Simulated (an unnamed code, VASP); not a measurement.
# One calculation of Fe, two programs

File INCAR:

```
SYSTEM = Fe
PREC = Accurate ; ENCUT = 520
EDIFF = 1E-7 ; ISMEAR = -1
SIGMA = 0.1 ; LREAL = .FALSE.
LASPH = .TRUE. ; NELM = 100
ALGO = Normal ; ISIF = 2
LWAVE = .FALSE. ; LCHARG = .TRUE.
GGA = B5 ; ALDAX = 1.0
AGGAX = 1.0 ; AGGAC = 1.0
ALDAC = 0.0 ; LELF = .TRUE.
LVHAR = .TRUE. ; NBANDS = 15
```

The input KPOINTS:

```
regular mesh
0
G
  12 12 12
  0 0 0
```

File POSCAR:

```
Fe
1.0
    0.0000000000      2.5668812086      2.5668812086
    2.5668812086      0.0000000000      2.5668812086
    2.5668812086      2.5668812086      0.0000000000
Fe
2
Direct
    0.1250000000      0.1250000000      0.1250000000
    0.8750000000      0.8750000000      0.8750000000
```

Input for the unnamed code:

```yaml
crystal:
  lattice:
    - [0.0, 2.5668812086, 2.5668812086]
    - [2.5668812086, 0.0, 2.5668812086]
    - [2.5668812086, 2.5668812086, 0.0]
  atoms:
    - { symbol: Fe, position: [0.125, 0.125, 0.125] }
    - { symbol: Fe, position: [0.875, 0.875, 0.875] }
hamiltonian:
  xc: blyp
  pseudopotentials:
    kind: paw
    paw:
      Fe: "pseudopotentials/Fe.paw"
basis:
  ecutwfc: 420
  fft_grid_basis: typed
kpoints:
  mp_grid: { grid: [12, 12, 12], shift: [0, 0, 0] }
magnetization:
  spin_polarized: false
scf:
  occupations: { method: fermi_dirac, width: 0.1 }
  lower_state_search: "off"
output:
  stress: true
  write_density: true
  write_potential: true
  elf: true
  volumetric_format: npy
```

Alike in both runs: task single point; functional BLYP; k mesh 12 × 12 × 12; occupations fermi-dirac, width 0.1 eV; no spin polarisation.

|  | VASP | unnamed code |
| --- | --- | --- |
| version | VASP 6.6.1 | unnamed code |
| potentials or method | VASP PAW PBE potentials, release 64 (Fe) | plane waves (420 eV) with PAW, scalar-relativistic |
| plane-wave cutoff (eV) | 520 | 420 |
| valence electrons in the cell | 16 | 32 |

```csv
,VASP,unnamed code,unnamed code less VASP
pressure (GPa),-12.3,-12.1,+0.27
```

The two sets of potentials don't hold the same shells in valence.

Caveats: the PAW data sets were made with another functional, which shifts forces and pressure a little (VASP); the run has no spin polarisation. Spin polarisation is off, so any magnetic state and its effect on volume and gap are missing.

Cost of the runs:

|  | unnamed code | VASP |
| --- | --- | --- |
| wall time | 2.5 s | not given |
| run on | 2 threads | 1 core |
| processor | Intel Xeon Platinum 8259CL (Skylake/Cascade Lake) | Intel Xeon Platinum 8259CL (Skylake/Cascade Lake) |
| launch command | not recorded | `mpirun -np 1 vasp_std > vasp.out` |

Each time is that of a single run on a host shared with other jobs, which can slow it. A time includes anything else that the run computed. The unnamed code was a development build. These times show the scale of the cost.
